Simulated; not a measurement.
# Zn5O2, before and after

The guess for Zn5O2 was proposed by analogy with related compounds (R-3m, No. 166). Its size is a guess.

POSCAR.start

```
Zn O
1.0
     1.55000    0.89489   10.46667
    -1.55000    0.89489   10.46667
     0.00000   -1.78979   10.46667
Zn O
5 2
Direct
  0.60000 0.60000 0.60000
  0.00000 0.00000 0.00000
  0.40000 0.40000 0.40000
  0.80000 0.80000 0.80000
  0.20000 0.20000 0.20000
  0.30000 0.30000 0.30000
  0.70000 0.70000 0.70000
```

Computed with DFT PBE, scalar-relativistic, plane waves, PAW. Cutoff 420 eV, Gaussian smearing, Γ-centred meshes. Cell and atoms relax first on a coarse mesh, the cell is then made exact in the group found at 0.06 to 0.08 Å, and last on a converged mesh; the steps can't lower the symmetry of their start. No spin polarisation.

POSCAR.end

```
Zn O
1.0
     1.50644    0.86975   11.38309
    -1.50644    0.86975   11.38309
     0.00000   -1.73949   11.38309
Zn O
5 2
Direct
  0.59088 0.59088 0.59088
  0.00000 0.00000 0.00000
  0.40912 0.40912 0.40912
  0.80329 0.80329 0.80329
  0.19671 0.19671 0.19671
  0.29644 0.29644 0.29644
  0.70356 0.70356 0.70356
```

The symmetry stays R-3m (No. 166). The volume per atom grows by 2.7 %, from 12.4 to 12.8 Å³. The shortest distance goes from 2.07 Å (Zn–O) to 2.15 Å (Zn–O). The ratio c/a of the conventional cell changes by a factor of 1.12.

```
Volume per atom                             : 12.78 Å³
Density                                     : 6.66 g/cm³
Formation energy                            : −0.63 eV/atom
Gap on the 12×12×12 mesh of the 7-atom cell : 0 eV (a metal)
```

Energies over the elements count from the elements' standard structures at the same level (O₂ as a molecule), with no fitted energy shifts.

The last run used Gaussian smearing of 0.10 eV. Symmetry constrained the relaxation, so the result can be a saddle point. Another cell of the same search, in P3m1, lies 59 meV/atom lower, so this cell isn't the stable form at this level.

Wall-clock times with 7 atoms in the input, where recorded: PBE single point (2 runs), 36 to 38 s each; PBE cell relaxation (3 runs), 54 s to 4.3 min each. They ran on one thread of Intel Xeon Platinum 8259CL (Skylake/Cascade Lake). Launch command: `dft run input.yaml --threads 1 --pin off --max-ram 2560MiB --backend cpu --events-out ev --progress --plain --runs-dir out`. The times give a sense of scale, and aren't a controlled comparison. The hosts were shared, so the times are rough. The program was a development build.
